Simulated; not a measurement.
Level of theory: DFT PBE, scalar-relativistic, plane waves, PAW. All cells share a 420 eV cutoff and Γ-centred k meshes spaced about 0.3 Å⁻¹ or finer (0.25 for metals, 2π included). No spin polarisation.

All energies are static (0 K, no zero-point motion).

Compare these two cells of ZnCdSe2, each relaxed at this level.

A.

```
CELL_PARAMETERS angstrom
4.19907 0.00000 0.00000
0.00000 4.19907 0.00000
0.00000 0.00000 6.01239
ATOMIC_POSITIONS crystal
Zn 0.00000 0.00000 0.00000
Cd 0.50000 0.50000 0.50000
Se 0.00000 0.50000 0.22700
Se 0.50000 0.00000 0.77300
```

B.

```
CELL_PARAMETERS angstrom
4.20534 0.00000 0.00000
-2.10267 3.64193 0.00000
0.00000 0.00000 6.94444
ATOMIC_POSITIONS crystal
Zn 0.00000 0.00000 0.99903
Cd 0.33333 0.66667 0.50485
Se 0.00000 0.00000 0.35626
Se 0.33333 0.66667 0.88987
```

Question: Which would you expect to be lower, and how large is the difference?

Answer: A is lower, by 15 meV/atom. A has Zn and Cd ordered on zinc blende sites, space group P-4m2 (No. 115), 26.5 Å³/atom and a gap of 0.70 eV on its mesh; B has Zn and Cd ordered on wurtzite sites, space group P3m1 (No. 156), 26.6 Å³/atom and a gap of 0.64 eV. In A, Zn is surrounded by 4 Se at 2.50 Å; Cd is surrounded by 4 Se at 2.66 Å; around Se lie 2 Zn at 2.50 Å and 2 Cd at 2.66 Å. In B, around Zn lie 4 Se at 2.48–2.54 Å; Cd is surrounded by 4 Se at 2.64–2.67 Å; around Se on its first site lie 1 Zn at 2.48 Å and 3 Cd at 2.64 Å; 1 more site not described. Both come from trial cells of a structure search.

Kohn–Sham gaps at this level usually fall short of measured ones. With atoms moved at random, A came back. B had no clear such test and can be a saddle point.

Time and hardware: of two of the runs behind this (PBE cell relaxation; inputs of 4 atoms), the shorter took 26 s of wall time and the longer 65 s, on one thread of Arm Neoverse V2. Launch command: `dft run input.yaml --threads 1 --pin off --max-ram 2560MiB --backend cpu --events-out ev --progress --plain --runs-dir out`. The hosts were shared with other jobs. The program was a development build.
